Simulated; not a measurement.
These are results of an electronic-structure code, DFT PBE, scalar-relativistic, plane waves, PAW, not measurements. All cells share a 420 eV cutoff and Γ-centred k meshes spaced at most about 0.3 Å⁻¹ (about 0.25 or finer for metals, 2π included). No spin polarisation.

These are static total energies at zero pressure.

Task: Order these relaxed structures of In2SbSe3 by energy, lowest first, with the energy over the lowest of them.
A.

```
CELL_PARAMETERS angstrom
3.04106 1.75576 4.99768
-3.04106 1.75576 4.99768
0.00000 -3.51151 4.99768
ATOMIC_POSITIONS crystal
In 0.61555 0.61555 0.61555
In 0.38444 0.38444 0.38444
Sb 0.00000 0.00000 0.00000
Se 0.00000 0.50000 0.00000
Se 0.50000 0.00000 0.00000
Se 0.00000 0.00000 0.50000
```

B.

```
CELL_PARAMETERS angstrom
4.02353 0.00000 0.00000
0.00000 4.02353 0.00000
0.00000 0.00000 9.84261
ATOMIC_POSITIONS crystal
In 0.00000 0.50000 0.67168
In 0.50000 0.00000 0.32832
Sb 0.00000 0.00000 0.00000
Se 0.50000 0.50000 0.00000
Se 0.00000 0.50000 0.37029
Se 0.50000 0.00000 0.62971
```

C.

```
CELL_PARAMETERS angstrom
7.36373 0.00000 0.00000
-3.68186 6.37717 0.00000
0.00000 0.00000 3.63926
ATOMIC_POSITIONS crystal
In 0.33333 0.66667 0.00000
In 0.66667 0.33333 0.00000
Sb 0.00000 0.00000 0.00000
Se 0.50000 0.00000 0.50000
Se 0.00000 0.50000 0.50000
Se 0.50000 0.50000 0.50000
```

Result: B (0 meV/atom), C (307 meV/atom), A (321 meV/atom). Forms: B P-4m2; C P6/mmm; A R-3m. All come from invented guesses. Shaken at random and relaxed again, B falls into a cell with space group Pmc2_1 (No. 26), 158 meV/atom lower and the lowest form computed, so it is a saddle point or a shallow minimum.

The k mesh leaves some 4 meV/atom of noise in the energy of each metallic cell. No dispersion correction is applied, so the spacing and binding between layers, chains or molecules are poorly described (P-4m2), and this can change margins and order among such cells. Spin–orbit coupling, which can matter for Sb, is left out. In P-4m2, P6/mmm, R-3m an odd number of electrons in the primitive cell allows no gap without spin; a larger cell or a magnetic state could open one. Cells without such a test can be saddle points. Some types were kept out of the candidates beforehand, so the set may lack a known form.
